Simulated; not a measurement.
**WO₃ at a changed volume — 17O NMR of the central transition**

Cell: a refined structure from the COD, relaxed with PBE at fixed cell and then changed (volume scaled by 1.06, ions relaxed).

Space group P6/mmm (No. 191); a = 7.4411, c = 3.9755 Å, γ = 120.00°.

| site | Wyckoff | site symmetry | x | y | z |
| --- | --- | --- | --- | --- | --- |
| W | 3f | mmm | 0.5000 | 0.0000 | 0.0000 |
| O4 | 3g | mmm | 0.5000 | 0.0000 | 0.5000 |
| O7 | 6l | mm2 | 0.2148 | 0.4297 | 0.0000 |

One atom of each set is listed.

Level of theory: DFT, PBE, plane waves and PAW, scalar-relativistic, 420 eV cutoff, Γ-centred 5×5×8 k-points, Fermi–Dirac smearing 0.02 eV.

17O has I = 5/2 and Q = -25.58 mb (Pyykkö 2018); at 9.4 T its Larmor frequency is ν₀ = 54.3 MHz. Only the quadrupole interaction is simulated: positions count from each site's isotropic chemical shift, and J coupling is left out, as are shift anisotropy and dipolar coupling, which fast spinning averages.

The O sites: O4 (3 atoms; 2 W at 1.99 Å, angle 180°); O7 (6 atoms; 2 W at 1.91 Å, angle 153°).

Fitted components of the simulated spectrum:

```json
{"component": "A", "|C_Q| (MHz)": "1.65", "η": "0.08"}
{"component": "B", "|C_Q| (MHz)": "3.24", "η": "0.14"}
```

Task: Which site most likely gives which component?

Result: By the calculation, A is O7, B is O4. At O7 V_zz runs parallel to the line that joins its two neighbours (within 1°). At O4 V_zz points along the line of its two bonds (within 1°).

Without spin–orbit coupling the gradients at and beside W can be off by some per cent, at some sites by more. At this changed cell the PBE pressure is -7 GPa.

The relaxation (3 steps) took 13 s of wall time (47 s of CPU time) and 0.73 GiB at its peak, on 4 threads of Arm Neoverse V2 (aarch64; 8 cores open to the job, memory cap 8.0 GiB, no GPU), a shared host with a load of 0.5 a core.
